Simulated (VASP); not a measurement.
# TiPbO4 (F-43m) in VASP: a series of runs, part 2 of 2

VASP 6.6.1. The steps go on from the part before.

**3. Relaxation of cell and atoms, PBE**

This run uses another cell than the first one, of 14.31 Å³/atom, 1.078 times its volume.

File INCAR:

```
PREC     = Normal         # precision mode
ENCUT    = 520            # plane-wave cutoff, eV
EDIFF    = 1E-4           # SCF threshold, eV
ISMEAR   = 0              # smearing method
SIGMA    = 0.15           # smearing width, eV
LREAL    = False          # projectors in reciprocal space
LASPH    = True           # aspherical terms in the spheres
NELM     = 60             # most SCF steps
ALGO     = Fast           # electronic algorithm
ISIF     = 3              # what is computed and relaxed
LWAVE    = False          # write WAVECAR
LCHARG   = False          # write CHGCAR
GGA      = PE             # functional
IBRION   = 2              # ionic algorithm
NSW      = 24             # ionic steps
EDIFFG   = -0.08          # ionic threshold
```

File KPOINTS:

```
regular mesh
0
Gamma
  4 4 4
```

File POSCAR:

```
TiPbO4
1.0
    0.0000000000      3.5011929500      3.5011929500
    3.5011929500      0.0000000000      3.5011929500
    3.5011929500      3.5011929500      0.0000000000
Ti Pb O
1 1 4
Direct
    0.7500000000      0.7500000000      0.7500000000
    0.5000000000      0.5000000000      0.5000000000
    0.1250164000      0.6249508000      0.1250164000
    0.1250164000      0.1250164000      0.1250164000
    0.6249508000      0.1250164000      0.1250164000
    0.1250164000      0.1250164000      0.6249508000
```

Potentials or basis: VASP PAW PBE potentials, release 64 (Ti_sv, Pb_d, O).

The run is started by

```sh
$ cat potpaw_PBE.64/Ti_sv/POTCAR potpaw_PBE.64/Pb_d/POTCAR potpaw_PBE.64/O/POTCAR > POTCAR
$ mpirun -np 1 vasp_std > vasp.out
```

Wall time 56 s (1 thread of Intel Xeon 6975P-C (Granite Rapids), shared host); peak memory 0.17 GiB.

It converged, with:

```
Free energy                            : -28.3502 eV
Relaxed volume                         : 11.50 Å³/atom
Relaxed cell                           : a = 4.604 Å, b = 4.604 Å, c = 4.604 Å, α = 60.00°, β = 60.00°, γ = 60.00°
Space group after relaxing (to 0.05 Å) : F-43m (No. 216)
Energy gained by relaxing              : 179.1 meV/atom
Ionic steps                            : 4
Pressure after relaxing                : 0.0 GPa
Largest force after relaxing           : 0.022 eV/Å
Band gap on the k mesh                 : none (metal or under the smearing width)
```

Forces in eV/Å, atoms in the order of the input:
```
Ti   0.000  0.000  0.000
Pb   0.000  0.000  0.000
O    0.013 -0.013  0.013
O   -0.013 -0.013 -0.013
O   -0.013  0.013  0.013
O    0.013  0.013 -0.013
```

The path:
| step | energy change (eV) | largest force (eV/Å) | pressure (GPa) | volume (Å³) |
| --- | --- | --- | --- | --- |
| 1 | 0.0000 | 0.1236 | -16.81 | 85.84 |
| 2 | -1.0709 | 0.1251 | 0.96 | 68.50 |
| 3 | -1.0725 | 0.1249 | 0.03 | 69.00 |
| 4 | -1.0744 | 0.0217 | 0.04 | 69.00 |

Final structure:
```
CELL_PARAMETERS angstrom
0.00000 3.25534 3.25534
3.25534 0.00000 3.25534
3.25534 3.25534 0.00000
ATOMIC_POSITIONS crystal
Ti 0.75000 0.75000 0.75000
Pb 0.50000 0.50000 0.50000
O 0.12401 0.62797 0.12401
O 0.12401 0.12401 0.12401
O 0.62797 0.12401 0.12401
O 0.12401 0.12401 0.62797
```

Levels at points of the mesh, in eV from the Fermi level:
```csv
k point,band 21,band 22,band 23,band 24,band 25,band 26,band 27,band 28,band 29,band 30
"(0.00, 0.00, 0.00)",-0.43,-0.43,-0.43,-0.13,-0.13,-0.13,0.76,0.76,0.76,1.30
"(0.50, 0.00, 0.00)",-2.47,-2.47,-1.92,-0.39,0.23,0.23,0.58,0.58,1.08,1.08
"(0.50, 0.50, 0.00)",-2.33,-2.33,-2.22,-1.22,-0.08,-0.08,0.15,0.44,0.44,0.97
```

Caveat: the k mesh is coarse (spacing up to 0.39 Å⁻¹), so the values aren't converged; the volume moved by over 15 % at a fixed basis, so the end points are rough; semilocal functionals often make such compounds metallic where correlation or magnetic order opens a gap, which also shifts bond lengths; the relaxation stopped at a loose force limit of 0.08 eV/Å, so its end isn't a converged minimum. Spin-orbit coupling is left out, which matters for the levels of Pb.

**4. Relaxation of cell and atoms, PBE**

This run uses another cell than the first one, of 15.14 Å³/atom, 1.141 times its volume.

INCAR is that of step 3.

KPOINTS is that of step 3.

File POSCAR:

```
TiPbO4
1.0
    0.0000000000      3.5683102800      3.5683102800
    3.5683102800      0.0000000000      3.5683102800
    3.5683102800      3.5683102800      0.0000000000
Ti Pb O
1 1 4
Direct
    0.5000000000      0.5000000000      0.5000000000
    0.0000000000      0.0000000000      0.0000000000
    0.8730000000      0.8730000000      0.3810000100
    0.8730000000      0.3810000100      0.8730000000
    0.3810000100      0.8730000000      0.8730000000
    0.8730000000      0.8730000000      0.8730000000
```

The run is started by

```sh
$ cat potpaw_PBE.64/Ti_sv/POTCAR potpaw_PBE.64/Pb_d/POTCAR potpaw_PBE.64/O/POTCAR > POTCAR
$ mpirun -np 1 vasp_std > vasp.out
```

Run time: 5.9 min. Hardware: 1 thread of Intel Xeon 6975P-C (Granite Rapids), shared host; peak memory 0.18 GiB.

Results (log left out):

```
Free energy                            : -26.3144 eV
Relaxed volume                         : 19.92 Å³/atom
Relaxed cell                           : a = 5.529 Å, b = 5.529 Å, c = 5.529 Å, α = 60.00°, β = 60.00°, γ = 60.00°
Space group after relaxing (to 0.05 Å) : F-43m (No. 216)
Energy gained by relaxing              : 2986.5 meV/atom
Ionic steps                            : 16
Pressure after relaxing                : 0.0 GPa
Largest force after relaxing           : 0.028 eV/Å
Band gap on the k mesh                 : none (metal or under the smearing width)
```

Forces in eV/Å, atoms in the order of the input:
```
Ti   0.000  0.000  0.000
Pb   0.000  0.000  0.000
O   -0.016 -0.016  0.016
O   -0.016  0.016 -0.016
O    0.016 -0.016 -0.016
O    0.016  0.016  0.016
```

Step by step:
```
step  energy change (eV)  largest force (eV/Å)  pressure (GPa)  volume (Å³)
   1              0.0000               27.9890          102.97        90.87
   2           2657.6487             6253.5954          873.03       288.39
   3            597.5852                3.5136          238.07        91.81
   4            231.5443                3.5943          126.97        92.67
   5            -13.6316                7.4575           29.25        93.23
   6            -13.7328                7.7666           29.52        93.14
   7            -13.8837                7.6725           29.35        92.90
   8            -13.9009                7.6151           29.53        92.78
   9            -13.9087                7.5832           29.55        92.72
  10            -16.2900                1.8472          -14.05       147.36
  11            -17.2722                2.5563           -4.46       123.73
  12            -17.2790                2.6162           -3.84       122.72
  13            -17.8293                0.2010            4.09       113.19
  14            -17.8374                0.5161            3.14       114.10
  15            -17.9133                0.1271            0.69       118.18
  16            -17.9191                0.0284           -0.03       119.52
```

Final structure:
```yaml
crystal:
  lattice:
    - [0.00000, 3.90969, 3.90969]
    - [3.90969, 0.00000, 3.90969]
    - [3.90969, 3.90969, 0.00000]
  atoms:
    - { symbol: Ti, position: [0.50000, 0.50000, 0.50000] }
    - { symbol: Pb, position: [0.00000, 0.00000, 0.00000] }
    - { symbol: O, position: [0.85137, 0.85137, 0.44588] }
    - { symbol: O, position: [0.85137, 0.44588, 0.85137] }
    - { symbol: O, position: [0.44588, 0.85137, 0.85137] }
    - { symbol: O, position: [0.85137, 0.85137, 0.85137] }
```

Levels at points of the mesh, in eV from the Fermi level:
| k point | band 23 | band 24 | band 25 | band 26 | band 27 | band 28 |
| --- | --- | --- | --- | --- | --- | --- |
| (0.00, 0.00, 0.00) | -0.11 | -0.11 | -0.11 | 0.18 | 0.34 | 0.34 |
| (0.50, 0.00, 0.00) | -0.25 | -0.15 | -0.15 | 0.04 | 0.29 | 0.29 |
| (0.50, 0.50, 0.00) | -0.92 | -0.09 | -0.09 | 0.00 | 0.18 | 0.29 |

Caveat: the k mesh is coarse (spacing up to 0.38 Å⁻¹), so the values aren't converged; the volume moved by over 15 % at a fixed basis, so the end points are rough; semilocal functionals often make such compounds metallic where correlation or magnetic order opens a gap, which also shifts bond lengths; the relaxation stopped at a loose force limit of 0.08 eV/Å, so its end isn't a converged minimum. The run has no spin-orbit coupling, so splittings on Pb are missing.
